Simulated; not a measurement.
**Two states of CrN**

```
Cr N
1.0
     2.13758    2.13758    0.00000
    -2.13758    2.13758    0.00000
     0.00000    0.00000    4.27515
Cr N
2 2
Direct
  0.00000 0.00000 0.00000
  0.50000 0.50000 0.50000
  0.00000 0.00000 0.50000
  0.50000 0.50000 0.00000
```

Method: PBE, with U_eff = 2.12 eV on Cr d (all-electron-ortho-atomic projectors); PAW, plane waves to 420 eV, 7×7×5 Γ-centred mesh, gaussian occupations (width 0.0689 eV), atoms fixed.

State A: Cr1 down, Cr2 up (collinear spin). State B: no moments (no spin polarisation).

Q: Compare the two self-consistent states.

A: State A is lower by 933.6 meV an atom at zero smearing; in free energy at this smearing B lies +931.2 meV an atom from A.

| state | free energy (meV/atom) | largest moment in a small sphere (μB) | net moment (μB/cell) | gap on mesh (eV) | pressure (GPa) | largest force (eV/Å) |
| --- | --- | --- | --- | --- | --- | --- |
| A | 0.0 | 2.46 | 0.00 | metal | -12.7 | 0.00 |
| B | 931.2 | 0.00 | 0.00 | metal | -36.7 | 0.00 |

Origin: a known structure type with other elements, at an estimated volume, so it need not be a known compound. Caveats: another magnetic order, which this cell may not hold, can open a gap; atoms or cell far from equilibrium.

Time and hardware: of two timed runs behind this (inputs of 4 atoms), the shorter took 19 s of wall time and the longer 45 s, on one thread (processor not recorded). The program was a development build.
